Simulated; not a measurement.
Relaxed sheet of Ta2C (a trial structure of the M2X type), cell area A = 8.145 Å²:

```xyz
3
Lattice="3.0668 0.0000 0.0000 -1.5334 2.6559 0.0000 0.0000 0.0000 30.0000" Properties=species:S:1:pos:R:3 pbc="T T F"
Ta    0.0000    1.7706   16.2179
Ta    1.5334    0.8853   13.7821
C     0.0000    0.0000   15.0000
```

Theory: DFT PBE+D3(BJ), scalar-relativistic, plane waves, PAW. Plane waves to 420 eV, a k mesh through Γ of 15×15×1 on the computed 3-atom cell and Gaussian smearing (0.10 eV); no spin polarisation. No periodic images along c.

Under strain along x with y held, atoms relaxed, stress positive in compression; ΔE is the free energy at this smearing, of which the stress is the derivative:

| strain (%) | σxx (N/m) | σyy (N/m) | ΔE (meV/cell) | thickness (Å) |
| --- | --- | --- | --- | --- |
| -2 | 4.446 | 2.272 | 21.76 | 2.456 |
| +2 | -3.828 | -2.047 | 19.63 | 2.415 |

(1) Which in-plane elastic constants follow from the stresses?

(2) Do the energies agree?

(3) The unstrained thickness between the outer atoms is 2.436 Å. How does it respond?

## Answers

(1) Central differences over Δε = 0.04 give C11 = 206.8 N/m from the stress along the strain and C12 = 108.0 N/m from the stress across it. The sheet is hexagonal, so C22 = C11: Poisson's ratio is C12/C11 = 0.52, Young's modulus (C11² − C12²)/C11 = 150 N/m and the shear modulus (C11 − C12)/2 = 49.4 N/m.

(2) The second difference [ΔE(−ε) + ΔE(+ε)]/(A·ε²) = (21.76 + 19.63) meV/(8.145 Å² × 0.0004) × 16.02 N/m per eV/Å² = 203.5 N/m should equal C11 = 206.8 N/m; they differ by 1.6 %, so the two routes agree. The stress in compression and in tension differ in size because of the third-order constants.

(3) d ln t/dε = (2.415 − 2.456)/(2.436 × 0.04) = -0.42: the sheet thins as it is stretched, as its bonds turn towards the plane.

The sheet resists a change of area much more strongly than a change of shape. A Poisson's ratio of 0.52 is admissible in two dimensions, where the upper bound is higher than in an isotropic solid, but it exceeds what a triangular net of central-force springs would give. Directional Ta–C bonds alone therefore probably don't set the elasticity. Delocalised Ta 5d electrons, which bind the metal layers in bare carbides of this kind, favour a given density over particular bond angles and so plausibly raise C12 relative to the shear modulus.

The thinning is weaker than rigid Ta–C bonds would require, so the bonds lengthen as well as tilt, and both contribute to the in-plane stiffness. The value of -0.42 belongs to a clamped width: under uniaxial tension the lateral contraction would cancel about half of the thinning. The positive shear modulus and C11 > C12 indicate stability against small homogeneous in-plane strains, but not against finite-wavelength phonons or a different stacking of the Ta layers.

Wall time of the runs with 3 atoms in the input, where recorded: PBE+D3(BJ) relaxation (3 runs), 91 s to 2.1 min each on one thread (processor not recorded); PBE+D3(BJ) cell relaxation, 3.2 min on one thread of Intel Xeon at 2.5 GHz (Skylake/Cascade Lake). Launch command of the longest: `dft run input.yaml --threads 1 --pin off --max-ram 2560MiB --backend cpu --events-out ev --progress --plain --runs-dir out`. This isn't a like-for-like benchmark. Some hosts were shared with other jobs. The program was a development build.
